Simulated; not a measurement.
All numbers below come from an electronic-structure code, DFT PBE, scalar-relativistic, plane waves, PAW. Cutoff 420 eV, Γ-centred meshes of about 0.25 Å⁻¹ or finer for metals and 0.3 Å⁻¹ for insulators (2π included), Gaussian smearing. No spin polarisation.

These are static total energies at zero pressure.

Two forms of Rb₂PbS₂ were relaxed alike.

A.

```
CELL_PARAMETERS angstrom
4.85500 0.00000 0.00000
-2.42750 4.20455 0.00000
0.00000 0.00000 8.26488
ATOMIC_POSITIONS crystal
Rb 0.66667 0.33333 0.65435
Rb 0.33333 0.66667 0.34565
Pb 0.00000 0.00000 0.00000
S 0.33333 0.66667 0.81739
S 0.66667 0.33333 0.18261
```

B.

```
CELL_PARAMETERS angstrom
-2.11687 4.06268 5.08063
2.11687 -4.06268 5.08063
2.11687 4.06268 -5.08063
ATOMIC_POSITIONS crystal
Rb 0.32725 0.82725 0.50000
Rb 0.67275 0.17275 0.50000
Pb 0.00000 0.00000 0.00000
S 0.75528 0.50000 0.25527
S 0.24472 0.50000 0.74472
```

Question: Which would you expect to be lower, and how large is the difference?

Answer: B is lower, by 6 meV/atom. A has space group P-3m1 (No. 164), 33.7 Å³/atom and a gap of 1.21 eV on its mesh; B has space group Immm (No. 71), 35.0 Å³/atom and a gap of 0.14 eV. Counting S atoms around Pb and Rb (those within 1.25 times the shortest such distance or 1.15 times the sum of covalent radii; a plus sign parts nearer from farther groups; the shortest distance is added where it is long for a bond), A has Rb 3, Pb 6 from 3.2 Å and B has Rb 4+2, Pb 4. The lower one is the more open, so pressure narrows the difference. Both come from trial cells of a structure search, whose lowest cell (P1, 37.6 Å³/atom) lies 141 meV/atom below the lower of the two.

These runs have no spin–orbit coupling, which can matter for Pb. Kohn–Sham gaps at this level usually fall short of measured ones. The missing spin–orbit coupling can work the other way here. Small gaps are read on the mesh alone, and bands can cross between its points. With atoms moved at random, A (by 147 meV/atom) fell into a lower structure. B had no clear such test and can be a saddle point. Some structure types and database cells were kept out of the candidates from the start, so a known form may be missing.

Cost: 3 of the runs behind this (PBE cell relaxation; inputs of 5 atoms) needed 49 s to 3.4 min of wall time each, on one thread of Arm Neoverse V1. Launch command: `dft run input.yaml --threads 1 --pin off --max-ram 2560MiB --backend cpu --events-out ev --progress --plain --runs-dir out`. The hosts were shared with other jobs. The program was a development build.
